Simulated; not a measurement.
All numbers below come from an electronic-structure code, DFT PBE, scalar-relativistic, plane waves, PAW, and for the lanthanide a 4f-in-core norm-conserving potential. All cells share a 690 eV cutoff and Γ-centred k meshes spaced about 0.3 Å⁻¹ or finer (0.25 for metals, 2π included). No spin polarisation.

All energies are static (0 K, no zero-point motion).

Two relaxed structures of Ho₃N:

A.

```
Ho N
1.0
    -1.77164    1.77164    7.07716
     1.77164   -1.77164    7.07716
     1.77164    1.77164   -7.07716
Ho N
3 1
Direct
  0.66355 0.66355 0.00000
  0.33645 0.33645 0.00000
  0.00000 0.00000 0.00000
  0.50000 0.50000 0.00000
```

B.

```
Ho N
1.0
     6.16772    0.00000    0.00000
    -3.08386    5.34140    0.00000
     0.00000    0.00000    5.86054
Ho N
6 2
Direct
  0.00000 0.69462 0.75000
  0.00000 0.30538 0.25000
  0.69462 0.69462 0.25000
  0.69462 0.00000 0.75000
  0.30538 0.30538 0.75000
  0.30538 0.00000 0.25000
  0.00000 0.00000 0.50000
  0.00000 0.00000 0.00000
```

Question: Which would you expect to be lower, and how large is the difference?

Answer: A is lower, by 29 meV/atom. A has space group I4/mmm (No. 139), 22.2 Å³/atom and no gap on its mesh; B has space group P6_3/mcm (No. 193), 24.1 Å³/atom and no gap. The denser one is the lower, and pressure would at first widen the difference. In A, around Ho on a site of symmetry 4mm lie 1 N at 2.31 Å and 12 Ho at 3.41–3.54 Å; Ho on a site of symmetry 4/mmm is surrounded by 4 N at 2.51 Å and 12 Ho at 3.41–3.54 Å; N is surrounded by 2 Ho at 2.31 Å and 4 Ho at 2.51 Å. In B, around Ho lie 2 N at 2.39 Å, 2 Ho at 3.26 Å, 4 Ho at 3.48 Å and 6 Ho at 3.72–3.79 Å; around N lie 6 Ho at 2.39 Å and 2 N at 2.93 Å. Both come from trial cells of a structure search.

The k mesh leaves some 4 meV/atom of noise in the energy of each metallic cell. With atoms moved at random, A came back. B had no clear such test and can be a saddle point.

The lanthanide is trivalent by construction, without f bands, f moments or other valences.

Wall time of the runs, where recorded: PBE cell relaxation (2 runs, 4 to 8 atoms), 3.9 to 5.1 min each on one thread; PBE phonon run, 13 min on 3 threads. They ran on Intel Xeon at 2.7 GHz. Launch command of the longest: `dft run input.yaml --threads 3 --pin off --max-ram 8448MiB --backend cpu --events-out ev --progress --plain --runs-dir out`. Each time covers all that its run computed. The hosts were shared, so the times are rough. The program was a development build.
